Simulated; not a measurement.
Below is a relaxed structure of Co₃Ge₄Ru. The cell was found from a structure generator's guess, not taken from experiment.

Level of theory: DFT PBE, scalar-relativistic, plane waves, PAW. Cutoff 420 eV, Γ-centred mesh, Gaussian smearing, collinear spin.

```yaml
crystal:
  lattice:
    - [3.33093, 1.92311, 2.73023]
    - [-3.33093, 1.92311, 2.73023]
    - [0.00000, -3.84623, 2.73023]
  atoms:
    - { symbol: Co, position: [0.37617, 0.89056, 0.11680] }
    - { symbol: Co, position: [0.11680, 0.37617, 0.89056] }
    - { symbol: Co, position: [0.89056, 0.11680, 0.37617] }
    - { symbol: Ge, position: [0.09415, 0.58377, 0.40617] }
    - { symbol: Ge, position: [0.40617, 0.09415, 0.58377] }
    - { symbol: Ge, position: [0.91567, 0.91567, 0.91567] }
    - { symbol: Ge, position: [0.58377, 0.40617, 0.09415] }
    - { symbol: Ru, position: [0.61671, 0.61671, 0.61671] }
```

Formation energies are uncorrected and refer to the elements' standard structures at the same level.

Task: What space group does it have?

Result: R3 (No. 146). Conventional cell: a = 6.662 Å, c = 8.191 Å. Around Co lie 7 Ge at 2.37–2.72 Å, 4 Co at 2.80–2.93 Å and 2 Ru at 2.92 Å; Ge on a site of symmetry 1 is surrounded by 5 Co at 2.39–2.69 Å, 1 Ru at 2.46 Å, 1 Ru at 2.66 Å and 6 Ge at 2.86–2.99 Å; Ge on a site of symmetry 3 is surrounded by 3 Co at 2.37 Å, 1 Ru at 2.45 Å, 3 Co at 2.72 Å and 6 Ge at 2.91–2.99 Å; Ru has 4 Ge at 2.45–2.46 Å, 3 Ge at 2.66 Å and 6 Co at 2.92 Å.

Task: What is its formation energy per atom?

Result: −0.19 eV/atom. It lies below the elements, which doesn't yet make it stable against other compounds or structures.

Task: Is it a metal?

Result: Yes, bands cross the Fermi level on the 12×12×12 mesh.

Task: Which magnetic moments does it keep?

Result: 0.13 μB per atom net, the space between the atoms included; by site: Co 0.4 (×3) μB.

The last run used collinear spin, a 12×12×12 mesh for its 8-atom cell and Gaussian smearing of 0.10 eV. Another magnetic order may lie lower. A structure relaxed within its symmetry needn't be a true minimum.

Wall time of the runs with 8 atoms in the input, where recorded: PBE single point, 15 s; PBE cell relaxation (3 runs), 48 s to 10 min each. They ran on 4 threads of Intel Xeon Platinum 8259CL (Skylake/Cascade Lake). Launch command: `dft run input.yaml --threads 4 --pin off --max-ram 8192MiB --backend cpu --events-out ev --progress --plain --runs-dir out`. Each time covers all that its run computed. The hosts were shared with other jobs. The program was a development build.
